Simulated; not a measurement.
Structure relaxation of Zr3C

Level of theory: DFT PBE, scalar-relativistic, plane waves, PAW.

The start puts Zr3C on the Na3As structure type (P6_3/mmc, No. 194), with C in place of As, Zr in place of Na, at a guessed volume.

Input of the last, converged step (default PAW datasets):

```yaml
crystal:
  lattice:
    - [4.669313947, 0.0, 0.0]
    - [-2.3346569735, 4.0437444963, 0.0]
    - [0.0, 0.0, 7.3289202847]
  atoms:
    - { symbol: Zr, position: [0.0, 0.0, 0.25] }
    - { symbol: Zr, position: [0.0, 0.0, 0.75] }
    - { symbol: Zr, position: [0.3333333333, 0.6666666667, 0.5606591526] }
    - { symbol: Zr, position: [0.6666666667, 0.3333333333, 0.0606591526] }
    - { symbol: Zr, position: [0.3333333333, 0.6666666667, 0.9393408474] }
    - { symbol: Zr, position: [0.6666666667, 0.3333333333, 0.4393408474] }
    - { symbol: C, position: [0.3333333333, 0.6666666667, 0.25] }
    - { symbol: C, position: [0.6666666667, 0.3333333333, 0.75] }
basis:
  ecutwfc: 420
kpoints:
  mp_grid: { grid: [12, 12, 6] }
hamiltonian:
  xc: pbe
scf:
  occupations: { method: gaussian, width: 0.1 }
output:
  forces: true
  stress: true
  eigenvalues: true
relax:
  adjacent_minimum: "off"
  f_tol: 0.01
  max_steps: 80
  cell: { stress_tol: 0.05 }
```

Launched as:

```bash
dft run input.yaml --threads 1 --pin off --max-ram 2560MiB --backend cpu --events-out ev --progress --plain --runs-dir out
```

It took 3.5 min on 1 thread of Arm Neoverse V1 (shared host), peak memory 0.63 GiB.

The program printed at the end:

```
SCF converged after 4 iterations
Free energy (F): -25601.682638 eV
Harris-Foulkes:  -25601.682638 eV  (|F-HF|=7.28e-12)
Internal energy: -25601.632070 eV  (E = F + TS)
E sigma→0 (E₀):  -25601.657354 eV
Entropy (-TS):   -0.050568 eV (-6.321 meV/atom)
Fermi energy:    15.008946 eV
--- Per-component energies (eV) ---
  E_band       = -414.481524
  E_kinetic    = 2181.423165
  E_local      = -3608.315874  (includes V_loc(G=0)·N_el)
  E_nonlocal   = 539.662940
  E_hartree    = 1118.736056
  E_xc         = -1068.536696
  E_vxc        = -1268.534741  (∫ρ·V_xc dr)
  E_paw        = -17923.195117  (= ΣΔE_a)
  E_vpaw       = -496.189287  (= ΣTr[D̂ρ^β])
  E_aug_tail   = 0.000157  (compensation charges beyond the density's cutoff)
  E_ewald      = -6841.406700
  E_smearing   = -0.050568  (= −TS)
  E_closure    = 0.000000  (closes the sum)
  Σ components = -25601.682638   (vs F -25601.682638, Δ=0.00e0)
--- Forces (eV/Å), atoms counted from 1 ---
  atom   1  Zr     0.00000000     0.00000000     0.00000000
  atom   2  Zr     0.00000000     0.00000000     0.00000000
  atom   3  Zr     0.00000000     0.00000000    -0.00014584
  atom   4  Zr     0.00000000     0.00000000    -0.00014584
  atom   5  Zr     0.00000000     0.00000000     0.00014584
  atom   6  Zr     0.00000000     0.00000000     0.00014584
  atom   7  C      0.00000000     0.00000000     0.00000000
  atom   8  C      0.00000000     0.00000000     0.00000000
  max |Σ_I F_I| component: 1.02e-16 eV/Å
--- Stress (GPa, compression-positive) ---
        0.001730       0.000000       0.000000
        0.000000       0.001730       0.000000
        0.000000       0.000000      -0.003515
  P = ⅓ Tr σ =  0.0000 GPa ( 0.000 kbar)
--- Relaxed structure (5 steps of the walk, 5 accepted, 1 SCFs on fresh bases) ---
  F+E_penalty+E_count = -25601.68263769 eV   max|allowed force component| = 1.458e-4 eV/Å   (the final SCF, on the basis selected at the relaxed cell)
  cell:  # Å, volume = 138.3674 Å³
    - [4.675796, 0.000000, 0.000000]
    - [-2.337898, 4.049358, 0.000000]
    - [0.000000, 0.000000, 7.307888]
  atoms:
    - { symbol: Zr, position: [0.000000, 0.000000, 0.250000] }
    - { symbol: Zr, position: [0.000000, 0.000000, 0.750000] }
    - { symbol: Zr, position: [0.333333, 0.666667, 0.560564] }
    - { symbol: Zr, position: [0.666667, 0.333333, 0.060564] }
    - { symbol: Zr, position: [0.333333, 0.666667, 0.939436] }
    - { symbol: Zr, position: [0.666667, 0.333333, 0.439436] }
    - { symbol: C, position: [0.333333, 0.666667, 0.250000] }
    - { symbol: C, position: [0.666667, 0.333333, 0.750000] }
```

Total energies depend on the potentials used, so only differences within one code and one set of settings carry meaning.

The result has space group P6_3/mmc (No. 194). Zr on Wyckoff site b (2 atoms of the primitive cell) is coordinated by 3 C at 2.70 Å and 6 Zr at 3.03 Å; Zr on Wyckoff site f (4 atoms of the primitive cell) has 1 C at 2.27 Å; around C lie 2 Zr at 2.27 Å.

Against the elements it lies at 0.41 eV/atom. Formation energies are uncorrected and refer to the elements' standard structures at the same level.

The k mesh leaves about 4 meV/atom of noise in metals.

Symmetry constrained the relaxation, so the result can be a saddle point.